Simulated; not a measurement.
# Piezoelectric tensor of AlAs

Method: DFT PBE, scalar-relativistic, plane waves, PAW. Plane waves to 420 eV; Γ-centred k mesh 12×12×2; fixed occupations. No spin polarisation.

Relaxed structure:
```xyz
8
Lattice="4.0459 0.0000 0.0000 -2.0230 3.5039 0.0000 0.0000 0.0000 13.2550" Properties=species:S:1:pos:R:3 pbc="T T T"
Al    0.0000    0.0000    1.2416
Al    0.0000    0.0000    7.8691
Al    0.0000    2.3359    4.5563
Al    2.0230    1.1680   11.1838
As    0.0000    0.0000    5.3898
As    0.0000    0.0000   12.0173
As    0.0000    2.3359    2.0674
As    2.0230    1.1680    8.6950
```

The structure comes from a generated guess, relaxed at this level; another structure or a mixture of phases may lie lower.

**Question.** Give the relaxed-ion proper piezoelectric stress tensor e_iJ (C/m², Voigt columns xx yy zz yz xz xy).

**Answer.**
```
x    0.000  0.000  0.000  0.000 -0.035  0.000
y    0.000  0.000  0.000 -0.035  0.000  0.000
z   -0.031 -0.031  0.085  0.000  0.000  0.000
```
Signs follow the orientation of the cell as given.

**Question.** With the elastic constants (GPa, Voigt order)
C11 = 124.1, C12 = 44.7, C13 = 32.1, C22 = 124.1, C23 = 32.1, C33 = 138.2, C44 = 33.5, C55 = 33.5, C66 = 39.7 GPa; the others vanish.
find the strain coefficients d = e·C⁻¹ (pC/N).

**Answer.**
```
x    0.00  0.00  0.00  0.00 -1.05  0.00
y    0.00  0.00  0.00 -1.05  0.00  0.00
z   -0.33 -0.33  0.77  0.00  0.00  0.00
```

The PBE elastic-constant run behind this (8 atoms in its input) needed 14 min on 4 threads of Arm Neoverse V1, with a peak memory of 1.3 GiB. Command: `dft run input.yaml --threads 4 --pin off --max-ram 8192MiB --backend cpu --events-out ev --progress --plain --runs-dir out`. The host was shared, so the time is rough. The program was a development build.
